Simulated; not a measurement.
Trial structure of HfTi₂O₆, not yet relaxed:

```yaml
crystal:
  lattice:
    - [3.64284, 0.00000, 0.00000]
    - [-1.82142, 3.15479, 0.00000]
    - [0.00000, 0.00000, 8.92310]
  atoms:
    - { symbol: Hf, position: [0.00000, 0.00000, 0.50000] }
    - { symbol: Ti, position: [0.33333, 0.66667, 0.16667] }
    - { symbol: Ti, position: [0.66667, 0.33333, 0.83333] }
    - { symbol: O, position: [0.00000, 0.00000, 0.25000] }
    - { symbol: O, position: [0.66667, 0.33333, 0.58333] }
    - { symbol: O, position: [0.33333, 0.66667, 0.91667] }
    - { symbol: O, position: [0.33333, 0.66667, 0.41667] }
    - { symbol: O, position: [0.00000, 0.00000, 0.75000] }
    - { symbol: O, position: [0.66667, 0.33333, 0.08333] }
```

These are results of DFT PBE, scalar-relativistic, plane waves, PAW, not measurements. Plane waves to 420 eV, a k mesh through Γ of 6×6×2 on the computed 9-atom cell and Gaussian smearing (0.10 eV); collinear spin from starting moments 0.0 1.0 -1.0 0.0 0.0 0.0 0.0 0.0 0.0 μB.

The zero of energy is the elements' standard structures at the same level (O₂ as a molecule); no fitted shifts are applied.

Question: How far from equilibrium is it?

Answer: The pressure is -23.5 GPa (the mean over three directions, positive in compression), the largest force is 0.70 eV/Å, and the energy is −2.79 eV/atom against the elements. The shortest distance is 2.23 Å.

Question: Is it a good guess?

Answer: A fair one: relaxing gains about 0.14 eV/atom in 11 ionic steps and ends at −2.937 eV/atom on the finer mesh. The symmetry stays P-3m1 (No. 164). The volume per atom shrinks by 12.5 %, from 11.4 to 10.0 Å³. The shortest distance goes from 2.23 Å (Hf–O and Ti–O) to 1.98 Å (Ti–O). Conventional cell: a = 3.513 Å, c = 8.396 Å. Around Hf lie 8 O at 2.17–2.23 Å, 6 Hf at 3.51 Å and 6 Ti at 3.53 Å; Ti has 1 O at 1.98 Å, 7 O at 2.11–2.13 Å, 9 Ti at 3.32–3.51 Å and 3 Hf at 3.53 Å; O on its first site has 3 Ti at 2.13 Å, 1 Hf at 2.23 Å and 6 O at 2.41–2.50 Å; 2 more sites not described.

The last run used a 12×12×4 mesh (in the run's order of axes) for its 9-atom cell and Gaussian smearing of 0.02 eV. These runs have no spin–orbit coupling, which can matter for Hf. The relaxation can't lower the symmetry of the start, and the grade says only how near the guess is to its own end. Symmetry constrained the relaxation, so the result can be a saddle point.

Wall times with 9 atoms in the input, where recorded: PBE single point, 27 s; PBE cell relaxation (2 runs), 43 s to 2.3 min each. They ran on one thread of Intel Xeon Platinum 8259CL (Skylake/Cascade Lake). Launch command: `dft run input.yaml --threads 1 --pin off --max-ram 2560MiB --backend cpu --events-out ev --progress --plain --runs-dir out`. Each time covers all that its run computed. The hosts were shared, so the times are rough. The program was a development build.
